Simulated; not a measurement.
How long does this run take?

```yaml
crystal:
  lattice:
    - [6.4931, -1.94545, 0.0]
    - [6.4931, 1.94545, 0.0]
    - [-2.01263, 0.0, 6.41719]
  atoms:
    - { symbol: Ta, position: [0.6027918949, 0.6027918949, 0.2075958198] }
    - { symbol: Ta, position: [0.3972081051, 0.3972081051, 0.7924041802] }
    - { symbol: Ta, position: [0.3102877843, 0.3102877843, 0.1947707028] }
    - { symbol: Ta, position: [0.6897122157, 0.6897122157, 0.8052292972] }
    - { symbol: "N", position: [0.7594953926, 0.7594953926, 0.1482090371] }
    - { symbol: "N", position: [0.2405046074, 0.2405046074, 0.8517909629] }
    - { symbol: "N", position: [0.4454580991, 0.4454580991, 0.1367458221] }
    - { symbol: "N", position: [0.5545419009, 0.5545419009, 0.8632541779] }
    - { symbol: O, position: [0.1338241164, 0.1338241164, 0.2110407825] }
    - { symbol: O, position: [0.8661758836, 0.8661758836, 0.7889592175] }
    - { symbol: O, position: [0.3597485298, 0.3597485298, 0.4932665773] }
    - { symbol: O, position: [0.6402514702, 0.6402514702, 0.5067334227] }
kpoints:
  mp_grid: { grid: [8, 8, 5] }
scf:
  occupations: { method: fermi_dirac, width: 0.02 }
hamiltonian:
  xc: r2scan
  pseudopotentials: { kind: paw }
output:
  forces: true
  stress: true
  populations: true
  efg:
    quadrupole_moments_barn: { Ta: 3.17, "N": 0.02044, O: -0.02558 }
    contact_densities: true
```

```sh
dft run input.yaml --threads 4 --pin off --max-ram 8192MiB --backend cpu --events-out ev --progress --plain --runs-dir out
```

It runs on 4 threads of Intel Xeon 6975P-C (Granite Rapids) (x86_64; 16 cores open to the job, memory cap 8.0 GiB, no GPU), a shared host with a load of 0.5 a core.

(1) Estimate the wall time and the peak memory.

Results:

(1) About 22 s of wall time (79 s of CPU time) and 1.6 GiB. The run holds 96 valence electrons in 60 bands, about 4109 plane waves a k-point and 93 irreducible k-points, and took 9 SCF iterations. Times on a shared host vary by tens of per cent.
